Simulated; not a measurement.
Input

```yaml
crystal:
  lattice:
    - [2.45959176, 0.0, 0.0]
    - [-1.22979588, 2.1300689471, 0.0]
    - [0.0, 0.0, 4.4620870042]
  atoms:
    - { symbol: Cr, position: [0.3333333333, 0.6666666667, 0.25] }
    - { symbol: Cr, position: [0.6666666667, 0.3333333333, 0.75] }
hamiltonian:
  xc: r2scan
  pseudopotentials:
    kind: paw
    paw:
      Cr: "pseudopotentials/Cr.paw"
basis:
  ecutwfc: 500
  fft_grid_basis: typed
kpoints:
  mp_grid: { grid: [24, 24, 12], shift: [0, 0, 0] }
magnetization:
  spin_polarized: false
scf:
  occupations: { method: fermi_dirac, width: 0.1 }
output:
  write_density: true
  write_potential: true
  elf: true
  volumetric_format: npy
```

and its output:

```
Engine: dft, x86_64-unknown-linux-gnu
Pseudopotentials: kind: paw
Pseudopotential: Cr, paw, valence charge 14, recommended cutoff 500 eV (meta_gga) 
Functional definition: r2SCAN
  parameter k0 = 0.174
  parameter k1 = 0.065
  parameter a1 = 4.9479
  exchange = r2scan_x(k0 = k0, k1 = k1, a1 = a1)
  correlation = r2scan_c
Crystal: 2 atoms, lattice volume = 23.377 Å³
Basis set: ecut = 500 eV, 599 PW (Γ), exchange–correlation on 72×72×144 points (64 copies of the dense FFT grid, shifted against one another)
Bands: 18, of which v1, the nominal top of the filled ones, is band 14 counted from 1 (13 counted from 0)
Symmetry: 24 space group operations
Space group: P63/mmc (ITA 194), of the structure as read, at distance tolerance 2.9e-5 Å
k-points: 427 of 6912
Non-local potential: Cr, projectors of the file, l = 0: 3, l = 1: 2, l = 2: 3, l = 3: 1
PAW form: soft (Blöchl's): semilocal exchange-correlation on the pseudo side does not see the compensation charge
PAW frozen core: Cr, regenerated for the run's functional (the file was generated under x = pbe(κ = 0.804, μ = 0.2195149727645171), c = pbe(β = 0.06672455060314922))
PAW one-centre angular grid: Cr, 590 points (default); XC on 160 Gauss nodes
Initial density: superposition of atomic densities (neutral atoms: chi_scale 0, normalization atom), corrected by the library's trained network
Initial wavefunctions: pseudopotential atomic-orbital guess
Functional: x = r2scan, c = r2scan; τ floored in thin density (d = 2e-4 eV/Å³)
SCF iter   1: F=—  HF=-6764.003556 eV  |F-HF|=—  |Δ(HF+E_count)|=         —  Δρ=1.20e-2  dr2=1.81e-2  dr2_τ=1.75e-2  ethr=1.77e-3  ⟨swp⟩=3.9  Hψ=27734  notcnv=0
SCF iter   2: F=—  HF=-6764.003256 eV  |F-HF|=—  |Δ(HF+E_count)|=   3.01e-4  Δρ=5.47e-3  dr2=2.05e-3  dr2_τ=4.97e-4  ethr=6.46e-5  ⟨swp⟩=2.6  Hψ=17772  notcnv=0
SCF iter   3: F=—  HF=-6764.004747 eV  |F-HF|=—  |Δ(HF+E_count)|=   1.49e-3  Δρ=2.86e-3  dr2=4.25e-4  dr2_τ=1.12e-4  ethr=7.31e-6  ⟨swp⟩=2.3  Hψ=9741  notcnv=0
SCF iter   4: F=—  HF=-6764.005436 eV  |F-HF|=—  |Δ(HF+E_count)|=   6.88e-4  Δρ=3.99e-4  dr2=1.46e-5  dr2_τ=2.40e-6  ethr=1.52e-6  ⟨swp⟩=2.9  Hψ=14304  notcnv=0
SCF iter   5: F=—  HF=-6764.005434 eV  |F-HF|=—  |Δ(HF+E_count)|=   1.75e-6  Δρ=6.38e-5  dr2=3.37e-7  dr2_τ=8.26e-8  ethr=5.20e-8  ⟨swp⟩=2.0  Hψ=10396  notcnv=0
SCF iter   6: F=-6764.005434 eV  HF=-6764.005434 eV  |F-HF|=4.31e-9  |Δ(HF+E_count)|=   2.62e-7  Δρ=1.27e-5  dr2=1.81e-8  dr2_τ=1.18e-9  ethr=3.57e-10  ⟨swp⟩=2.9  Hψ=20568  notcnv=0
SCF 1 converged in 6 iterations: F = -6764.005434 eV  dr2 = 1.81e-8
SCF converged after 6 iterations
Free energy (F): -6764.005434 eV
Harris-Foulkes:  -6764.005434 eV  (|F-HF|=4.31e-9)
Internal energy: -6763.920794 eV  (E = F + TS)
E sigma→0 (E₀):  -6763.963114 eV
Entropy (-TS):   -0.084640 eV (-42.320 meV/atom)
Fermi energy:    18.967991 eV
--- Per-component energies (eV) ---
  E_band       = -327.369637
  E_kinetic    = 688.144988
  E_local      = -2383.779768  (includes V_loc(G=0)·N_el)
  E_nonlocal   = 158.563141
  E_hartree    = 1040.175491
  E_xc         = -275.752425
  E_vxc        = -401.392615  (∫ρ·V_xc dr)
  E_paw        = -2405.076855  (= ΣΔE_a)
  E_vpaw       = -494.657735  (= ΣTr[D̂ρ^β])
  E_aug_tail   = 0.000482  (compensation charges beyond the density's cutoff)
  E_vtau       = 25.392726  (kinetic-family band-sum trace: ∫τ·v_τ [+ j·A + Jᵃ·Aᵃ] dr)
  E_ewald      = -3585.651193
  E_core_change = -0.544655  (= ΣΔE_core)
  E_smearing   = -0.084640  (= −TS)
  E_closure    = -0.000000  (closes the sum)
  Σ components = -6764.005434   (vs F -6764.005434, Δ=0.00e0)
--- Band table (eV; the first three rows and the last of 427) ---
  k-point 0: bands = ["-55.5286", "-55.4040", "-25.9649", "-25.2487", "-25.0380", "-25.0380", "-24.9746", "-24.9746", "10.7385", "14.4576", "17.4185", "18.2727", "18.5740", "18.5740", "18.9068", "18.9068", "20.2934", "20.2934"]
  k-point 1: bands = ["-55.5265", "-55.4061", "-25.9530", "-25.2613", "-25.0369", "-25.0369", "-24.9757", "-24.9757", "10.8032", "14.4288", "17.3978", "18.1435", "18.5698", "18.5698", "18.8933", "18.8933", "20.3236", "20.3236"]
  k-point 2: bands = ["-55.5203", "-55.4124", "-25.9182", "-25.2981", "-25.0337", "-25.0337", "-24.9789", "-24.9789", "10.9950", "14.3287", "17.3388", "17.8213", "18.5605", "18.5605", "18.8551", "18.8551", "20.4087", "20.4087"]
  k-point 426: bands = ["-55.2531", "-55.2531", "-25.7742", "-25.7742", "-25.6762", "-25.6762", "-25.3405", "-25.3405", "16.5600", "16.5600", "16.5625", "16.5625", "17.6414", "17.6414", "19.3258", "19.3258", "21.2329", "21.2329"]
```

Command:

```sh
dft run input.yaml --threads 1 --pin off --max-ram 3584MiB --backend cpu --events-out ev --progress --plain --runs-dir out
```

On 1 thread of Intel(R) Xeon(R) Platinum 8259CL CPU @ 2.50GHz (Skylake/Cascade Lake) (shared host) this took about 32 s of wall time and 31 s of CPU time.
